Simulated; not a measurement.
**LiBr (wurtzite): gap against strain (xy shear, engineering strain (angle))**

LiBr built on the wurtzite prototype, relaxed with r2SCAN in a plane-wave code, then strained (xy shear, engineering strain (angle); angles, axes as in the cell below) with the atoms relaxed again within the symmetry that is left. It is hexagonal, P6_3mc (No. 186); conventional cell a = 4.158 Å, c = 6.687 Å, 25.03 Å³ an atom. Li has 4 Br at 2.53–2.54 Å; Br has 4 Li at 2.53–2.54 Å. No spin polarisation. The prototype was imposed, so other structures may be more stable.

```xyz
4
Lattice="4.1577 0.0000 0.0000 -2.0789 3.6007 0.0000 0.0000 0.0000 6.6867" Properties=species:S:1:pos:R:3 pbc="T T T"
Li    0.0000    2.4005   -0.0152
Li    2.0789    1.2002    3.3282
Br    0.0000    2.4005    2.5227
Br    2.0789    1.2002    5.8660
```

Gaps are the least over each mesh (PBE 12×12×4, r2SCAN 12×12×4 when unstrained) and the special points, which keep their unstrained names; stress is the change from the unstrained cell, compression positive.

```tsv
strain (%)	gap, PBE (eV)	gap, r2SCAN (eV)	edges, r2SCAN	xy stress, r2SCAN (GPa)	energy rise, r2SCAN (meV/atom)
-5.5	4.945	5.608	Γ	+0.38	1.6
0.0	4.975	5.638	Γ	0.00	0.0
+3.72	4.973	5.636	Γ	-0.25	0.7
```

Q: Estimate the row for a strain of -4.52 %.

A:
```tsv
strain (%)	gap, PBE (eV)	gap, r2SCAN (eV)	edges, r2SCAN	xy stress, r2SCAN (GPa)	energy rise, r2SCAN (meV/atom)
-4.52	4.962	5.626	Γ	+0.31	1.1
```

Spin-orbit coupling is left out.

Wall-clock times with 4 atoms in the input: PBE single point (4 runs), 5.2 to 16 s each; r2SCAN single point (4 runs), 10 to 34 s each. They ran on 2 to 4 threads (processor not recorded). Launch command of the longest: `dft run input.yaml --threads 2 --pin off --max-ram 2211MiB --backend cpu --events-out ev --progress --plain --runs-dir out`. This isn't a like-for-like benchmark. The program was a development build.
